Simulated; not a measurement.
Theory: DFT PBE, scalar-relativistic, plane waves, PAW. All cells share a 420 eV cutoff and Γ-centred k meshes spaced about 0.3 Å⁻¹ or finer (0.25 for metals, 2π included). No spin polarisation.

A search over trial structures of Al2H gave this relaxed cell.

```
CELL_PARAMETERS angstrom
1.38981 0.80241 14.51480
-1.38981 0.80241 14.51480
0.00000 -1.60481 14.51480
ATOMIC_POSITIONS crystal
Al 0.13850 0.13850 0.13850
Al 0.86150 0.86150 0.86150
Al 0.25072 0.25072 0.25072
Al 0.74928 0.74928 0.74928
H 0.00863 0.00863 0.00863
H 0.99137 0.99137 0.99137
```

Wave vectors count in units of this cell's reciprocal vectors.

Q: Is this structure dynamically stable?

A: No. The phonons at Γ go imaginary, to 164i cm⁻¹ at q = (0.00, 0.00, 0.00). (Phonon run: 12×12×12 k mesh, Gaussian smearing of 0.10 eV.) A kick in a repeat of the cell lowered it by 10 meV/atom on a coarse mesh, into P1, which no converged run confirmed. Al on its first site has 12 Al at 2.78–2.93 Å; Al on its second site has 9 Al at 2.78–2.92 Å; H has 1 H at 0.75 Å.

No dispersion correction is applied, so the spacing and binding between layers, chains or molecules are poorly described. Phonons of metals hang on the k mesh and the smearing.

Wall times, where recorded: PBE cell relaxation (6 atoms), 1.7 min on one thread; PBE phonon run, 17 min on 3 threads. They ran on Arm Neoverse V2. The times give a sense of scale, and aren't a controlled comparison. The hosts were shared, and the program was a development build.
